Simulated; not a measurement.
Method: DFT PBE, scalar-relativistic, plane waves, PAW. Settings: cutoff 420 eV, Γ-centred meshes spaced at most about 0.3 Å⁻¹ (2π included), Gaussian smearing. No spin polarisation.

All energies are static (0 K, no zero-point motion).

Two relaxed structures of ZnH₂I₄:

1.

```
CELL_PARAMETERS angstrom
7.94961 0.00000 0.00000
0.00000 4.31740 0.00000
-1.98060 0.00000 7.74942
ATOMIC_POSITIONS crystal
Zn 0.42115 0.00000 0.43857
H 0.10376 0.00000 0.05160
H 0.77595 0.50000 0.80736
I 0.31395 0.00000 0.06648
I 0.79886 0.50000 0.01703
I 0.74646 0.00000 0.50050
I 0.25618 0.50000 0.51666
```

2.

```
CELL_PARAMETERS angstrom
7.29784 0.00000 0.00000
0.00000 4.27075 0.00000
-1.22262 0.00000 7.54203
ATOMIC_POSITIONS crystal
Zn 0.36736 0.00000 0.49235
H 0.78460 0.50000 0.66705
H 0.08453 0.50000 0.85122
I 0.34182 0.00000 0.82841
I 0.86295 0.50000 0.89292
I 0.18441 0.50000 0.33211
I 0.70767 0.00000 0.43594
```

**Question.** Which is lower in energy, and by how much?

**Answer.** Cell 1 is lower, by 90 meV/atom. Cell 1 has space group Pm (No. 6), 38.0 Å³/atom and a gap of 1.91 eV on its mesh; cell 2 has space group Pm (No. 6), 33.6 Å³/atom and a gap of 1.94 eV. In cell 1, Zn is surrounded by 1 I at 2.51 Å, 2 I at 2.68 Å and 1 I at 2.89 Å; around H on its first site lies 1 I at 1.65 Å; I on its first site is surrounded by 1 H at 1.65 Å and 1 Zn at 2.89 Å; 4 more sites not described. In cell 2, Zn is surrounded by 4 I at 2.59–2.71 Å; H on its first site has 1 I at 1.73 Å, 1 H at 2.41 Å and 2 I at 2.77 Å; I on its first site is surrounded by 1 Zn at 2.60 Å and 2 H at 2.87 Å; 4 more sites not described. Both come from invented guesses. The lowest form computed isn't among them: it has space group P1 (No. 1), 36.4 Å³/atom and lies 10 meV/atom below the best shown.

Weakly bound directions are ill-defined at this level, which has no dispersion term (Pm at 38.0 Å³/atom, Pm at 33.6 Å³/atom), and this can change margins and order among such cells. Spin–orbit coupling, which can matter for I, is left out. Kohn–Sham gaps at this level usually fall short of measured ones. The missing spin–orbit coupling can work the other way here. With hydrogen, zero-point motion can shift such differences by 10 meV/atom or more. Cells relaxed within their symmetry can be saddle points. Some types were kept out of the candidates beforehand, so the set may lack a known form.
